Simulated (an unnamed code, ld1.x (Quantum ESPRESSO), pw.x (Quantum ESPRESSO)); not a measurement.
**From atom to crystal: ultrasoft potential for rhenium (Re)**

rhenium (Re), ultrasoft, made with ld1.x (Quantum ESPRESSO) 7.5 (PBE, scalar-relativistic). Core [Xe] 4f14, reference 5d5 6s2 6p0. Waves: 6s (bound): rcut 2.75, rcutus 3.15 bohr; 6s channel at 0.55 Ry: rcut 2.75, rcutus 3.15 bohr; 6p (bound, empty): rcut 2.15, rcutus 2.90 bohr; 6p channel at 3.3 Ry: rcut 2.15, rcutus 2.90 bohr; 5d (bound): rcut 1.65, rcutus 2.20 bohr; 5d channel at 1.9 Ry: rcut 1.65, rcutus 2.20 bohr. Local part: all-electron potential smoothed inside 3.10 bohr (lloc = -2). Core correction: a·sin(br)/r model core, default radius (core density twice the valence density). Augmentation charge: built from norm-conserving waves at rcut, not smoothed further.

Crystal test: fcc Re in pw.x 7.5, no spin, 14³ k-points, Fermi–Dirac smearing 0.01 Ry, cutoffs 45/600 Ry. The reference is all-electron LAPW (unnamed code) with the same functional, mesh and smearing; V0 and B0 come from Birch–Murnaghan fits to the pressures at five volumes. Errors are pseudo minus all-electron; Δ is the rms difference of the E(V) curves that follow from these fits, minima aligned, over ±6 % about the mean V0. Mesh and smearing are coarse, so the numbers serve the comparison and aren't converged zero-temperature values; the lattice is a test structure that the element need not adopt.

All-electron: a0 = 3.916 Å (V0 = 15.01 Å³/atom), B0 = 359.1 GPa.

Question: How far does the potential miss the all-electron equation of state?

Answer: mean pressure error (GPa): +19.42; a0 (Å): 3.978; a0 error (%): +1.58; B0 error (%): +0.4; Δ (meV/atom): 57.7. The largest radius (3.15 bohr) exceeds half the bond length (2.62 bohr), so the spheres overlap, which is one possible source of error among others. This is a poor potential for the solid. Atomic configuration tests: test run stopped at test 5 of 7 (negative rho).

```csv
V (Å³/atom),P all-electron (GPa),P pseudo (GPa)
14.246,21.20,45.46
14.621,10.13,31.62
14.996,0.45,19.56
15.371,-8.00,9.04
15.746,-15.36,-0.13
```

Question: At the middle volume, how do free energy and pressure move when the wave cutoff is lowered (ecutrho held at 600 Ry)?

Answer:

```
cutoff (Ry)  shift of F (meV/atom)  shift of P (GPa)
         20                 +162.5             +2.25
         27                  +88.1             -1.07
         36                   +4.1             -0.46
```

Input at the middle volume:

```
&control
  calculation='scf', prefix='x', pseudo_dir='./', outdir='./tmp', tstress=.true., disk_io='none'
/
&system
  ibrav=0, nat=1, ntyp=1, ecutwfc=45, ecutrho=600, nbnd=11,
  occupations='smearing', smearing='fd', degauss=0.01
/
&electrons
  conv_thr=1e-09, mixing_beta=0.4, electron_maxstep=70
/
ATOMIC_SPECIES
Re 1.0 Re.UPF
CELL_PARAMETERS angstrom
  0.00000000 1.95725981 1.95725981
  1.95725981 0.00000000 1.95725981
  1.95725981 1.95725981 0.00000000
ATOMIC_POSITIONS crystal
Re 0.0000 0.0000 0.0000
K_POINTS automatic
14 14 14 0 0 0
```

```bash
pw.x < Re.scf.in > Re.scf.out
```

Lines of the output:

```
Message from routine setup:
     using ibrav=0 with symmetry is DISCOURAGED, use correct ibrav instead
     lattice parameter (alat)  =       5.2307  a.u.
     unit-cell volume          =     101.1980 (a.u.)^3
     number of electrons       =         7.00
     number of Kohn-Sham states=           11
     kinetic-energy cutoff     =      45.0000  Ry
     charge density cutoff     =     600.0000  Ry
     scf convergence threshold =      1.0E-09
     Exchange-correlation= PBE
     number of k points=   104  Fermi-Dirac smearing, width (Ry)=  0.0100
     iteration #  1     ecut=    45.00 Ry     beta= 0.40
     total energy              =     -34.55633546 Ry
     estimated scf accuracy    <       0.02406979 Ry
     iteration #  2     ecut=    45.00 Ry     beta= 0.40
     total energy              =     -34.55539231 Ry
     estimated scf accuracy    <       0.00466137 Ry
     iteration #  3     ecut=    45.00 Ry     beta= 0.40
     total energy              =     -34.55598794 Ry
     estimated scf accuracy    <       0.00011177 Ry
     iteration #  4     ecut=    45.00 Ry     beta= 0.40
     c_bands:  1 eigenvalues not converged
     c_bands:  1 eigenvalues not converged
     total energy              =     -34.55601856 Ry
     estimated scf accuracy    <       0.00003010 Ry
     iteration #  5     ecut=    45.00 Ry     beta= 0.40
     total energy              =     -34.55602597 Ry
     estimated scf accuracy    <       0.00000263 Ry
     iteration #  6     ecut=    45.00 Ry     beta= 0.40
     total energy              =     -34.55602651 Ry
     estimated scf accuracy    <       0.00000005 Ry
     iteration #  7     ecut=    45.00 Ry     beta= 0.40
     total energy              =     -34.55602654 Ry
     estimated scf accuracy    <          6.2E-09 Ry
     iteration #  8     ecut=    45.00 Ry     beta= 0.40
     the Fermi energy is    17.2617 ev
!    total energy              =     -34.55602655 Ry
     estimated scf accuracy    <          2.5E-10 Ry
     smearing contrib. (-TS)   =      -0.00409597 Ry
     The total energy is F=E-TS. E is the sum of the following terms:
     one-electron contribution =      14.49397570 Ry
     hartree contribution      =       0.46075066 Ry
     xc contribution           =     -19.13664139 Ry
     ewald contribution        =     -30.37001555 Ry
     convergence has been achieved in   8 iterations
          total   stress  (Ry/bohr**3)                   (kbar)     P=      195.60
     Message from routine punch:
     Nothing written, as per user request (disk_io='none')
```

The run at the middle volume (104 k-points, 8 iterations) took about 12 s on one core of a shared host (Neoverse-V1, 64 threads, 251 GiB, load 39).
